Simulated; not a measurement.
This guess for Tl2S3 is about to be relaxed.

```cif
data_structure
_symmetry_space_group_name_H-M 'P4/mmm'
_symmetry_Int_Tables_number 123
_cell_length_a 4.8511
_cell_length_b 4.8511
_cell_length_c 7.1068
_cell_angle_alpha 90.000
_cell_angle_beta 90.000
_cell_angle_gamma 90.000
_cell_volume 167.24
loop_
_atom_site_label
_atom_site_type_symbol
_atom_site_symmetry_multiplicity
_atom_site_Wyckoff_symbol
_atom_site_fract_x
_atom_site_fract_y
_atom_site_fract_z
_atom_site_occupancy
Tl1 Tl 2 f 0.00000 0.50000 0.00000 1
S1 S 1 b 0.00000 0.00000 0.50000 1
S2 S 2 h 0.50000 0.50000 0.15481 1
```

All numbers below come from DFT PBE, scalar-relativistic, plane waves, PAW. Cutoff 420 eV, Gaussian smearing, Γ-centred meshes. Cell and atoms relax first on a coarse mesh and then on a finer one. In between, the cell is made exact in the group found at 0.06 Å. In metals the finer mesh still leaves noise of several meV/atom or more. The steps can't lower the symmetry of their start. No spin polarisation.

A guess keeps its type if space group and coordination stay and the shape of the cell changes little (axis ratios within about 15 %, angles within 6°); the volume may change.

Question: Will the relaxed cell still be of the starting type?

Answer: It doesn't keep its type. The symmetry stays P4/mmm (No. 123). The volume per atom shrinks by 5.8 %, from 33.4 to 31.5 Å³. The shortest distance goes from 2.20 Å (S–S) to 2.02 Å (S–S). The ratio c/a of the conventional cell changes by a factor of 0.51. Counting neighbours within 15 % of an atom's shortest distance, the start has S 1/16, Tl 4 and the end S 1/8, Tl 4. In detail, at the end Tl has 4 S at 3.14 Å and 4 S at 3.71 Å; S on a site of symmetry 4/mmm has 8 Tl at 3.71 Å (long contacts); around S on a site of symmetry 4mm lie 1 S at 2.02 Å, 1 S at 2.43 Å and 4 Tl at 3.14 Å.

```yaml
crystal:
  lattice:
    - [5.95521, 0.00000, 0.00000]
    - [0.00000, 5.95521, 0.00000]
    - [0.00000, 0.00000, 4.44272]
  atoms:
    - { symbol: Tl, position: [0.00000, 0.50000, 0.00000] }
    - { symbol: Tl, position: [0.50000, 0.00000, 0.00000] }
    - { symbol: S, position: [0.00000, 0.00000, 0.50000] }
    - { symbol: S, position: [0.50000, 0.50000, 0.22687] }
    - { symbol: S, position: [0.50000, 0.50000, 0.77313] }
```

The zero of energy is the elements' standard structures at the same level; no fitted shifts are applied.

Question: At what energy does it end?

Answer: +0.26 eV/atom. A positive value: parting into the elements would lower its energy.

The last run used a 6×6×8 mesh (in the run's order of axes) for its 5-atom cell and Gaussian smearing of 0.10 eV. These runs have no spin–orbit coupling, which can matter for Tl. The reference form of S is held partly by dispersion forces, which this level lacks. Symmetry constrained the relaxation, so the result can be a saddle point. Another cell of Tl2S3 relaxed alike, in C2/m, lies 270 meV/atom lower, so this cell isn't the stable form at this level.

In counts of neighbours, a slash parts the counts of unlike sites.

Wall time of the runs with 5 atoms in the input, where recorded: PBE single point, 5.4 s; PBE cell relaxation (3 runs), 74 s to 2.2 min each. They ran on one thread of Arm Neoverse V1. Launch command: `dft run input.yaml --threads 1 --pin off --max-ram 2560MiB --backend cpu --events-out ev --progress --plain --runs-dir out`. This isn't a like-for-like benchmark. The hosts were shared, so the times are rough. The program was a development build.
